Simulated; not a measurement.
A set of 12 reactions (β-hydride elimination), with CCSD(T)/CBS values in kJ/mol:

```tsv
reaction	ΔE
`CC[O][SnH3]` → `[SnH4]` + `CC=O`	104.6
`BCC(C)C` → BH₃ + `C=C(C)C`	132.9
`C[N](C)[AlH][NH2]` → `[NH2][AlH2]` + `C=NC`	194.6
`C[N](C)[In]([NH2])[Cl]` → `[NH2][InH][Cl]` + `C=NC`	115.8
`CC(C)[O][AlH][F]` → `[F][AlH2]` + `CC(C)=O`	213.1
`C[O][Ga]([CH3])[F]` → `[CH3][GaH][F]` + `C=O`	165.5
`C[N](C)[AlH2]` → `[AlH3]` + `C=NC`	211.8
`CC[SiH2]N` → `N[SiH3]` + `C=C`	140.9
`CC[SiH2][SiH2]F` → `F[SiH2][SiH3]` + `C=C`	135.8
`CCOB(Cl)Cl` → `ClBCl` + `CC=O`	220.8
`CC[Si]C` → `C[SiH]` + `C=C`	139.2
`C[NH][Ga]([Cl])[Cl]` → `[Cl][GaH][Cl]` + `C=N`	169.5
```

Computed with an electronic-structure code on PBE0-D4/def2-TZVP structures; ΔE is electronic, products minus reactants. CCSD(T)/CBS adds triple-zeta CCSD(T) − MP2 to the extrapolated MP2 energy (def2 sets, frozen cores). This one scheme is used for every species. DFT in def2-TZVPP. B3LYP here is the variant with VWN-RPA as its local correlation; programs differ in this. def2 core potentials past Kr. For Ga, In, Sn outer-core shells are correlated without core-valence functions, which leaves a few kJ/mol of doubt a bond. Scalar relativity is left out up to krypton. One conformer a species, not always the lowest.

(1) Give the mean, mean absolute and largest difference (level minus CCSD(T)/CBS, kJ/mol) for: r2SCAN-D4, PBE0-D4, B3LYP-D4, ωB97X-V, ωB97M-V, r2SCAN, PBE0, B3LYP, SCS-MP2/def2-TZVPP, HF/def2-QZVPP, MP2/def2-QZVPP, SCS-MP2/def2-QZVPP, HF/CBS(def2), MP2/CBS(def2). (An estimate is asked.)

The largest T1 diagnostic in the set is 0.015, for `C=O` (customary mark 0.02).

CCSD(T)/CBS is a level of theory with its own doubt, and the functionals carry their triple-zeta basis error, so these figures describe this set and don't rank the functionals.

Answers

(1) The calculation gave: 
| level | mean | mean absolute | largest |
| --- | --- | --- | --- |
| r2SCAN-D4 | 3.2 | 6.6 | 11.9 |
| PBE0-D4 | 8.0 | 10.0 | 19.0 |
| B3LYP-D4 | -10.3 | 10.3 | -18.6 |
| ωB97X-V | 2.5 | 5.8 | 11.2 |
| ωB97M-V | -1.9 | 5.4 | -13.2 |
| r2SCAN | 0.4 | 5.9 | -12.2 |
| PBE0 | -0.4 | 7.5 | -15.5 |
| B3LYP | -25.4 | 25.4 | -37.2 |
| SCS-MP2/def2-TZVPP | -5.9 | 5.9 | -12.2 |
| HF/def2-QZVPP | -33.9 | 33.9 | -47.4 |
| MP2/def2-QZVPP | 10.2 | 10.2 | 13.5 |
| SCS-MP2/def2-QZVPP | -3.2 | 3.2 | -6.1 |
| HF/CBS(def2) | -33.9 | 33.9 | -47.4 |
| MP2/CBS(def2) | 12.4 | 12.4 | 16.6 |

Wall times of runs on species here (4 to 16 atoms): PBE0-D4/def2-TZVPP single point (31 runs), 0.3 to 39 s each on 2 to 4 threads, plus one NVIDIA H100 GPU for 2 of the runs; wB97X-V/def2-TZVPP single point (31 runs), 0.85 to 55 s each on 2 to 4 threads, plus one NVIDIA H100 GPU for 2 of the runs; CCSD(T)/def2-TZVPP single point (31 runs), 0.6 s to 16 min each on 2 to 4 threads, plus one NVIDIA H100 GPU for 5 of the runs; PBE0-D4/def2-TZVP vibrational analysis (28 runs), 3 s to 5.2 min each on 2 to 4 threads, plus one NVIDIA H100 GPU for 2 of the runs. They ran on various AMD EPYC, Arm Neoverse and Intel Xeon processors (where recorded). Some hosts and some GPUs were shared with other jobs. The program was a development build.
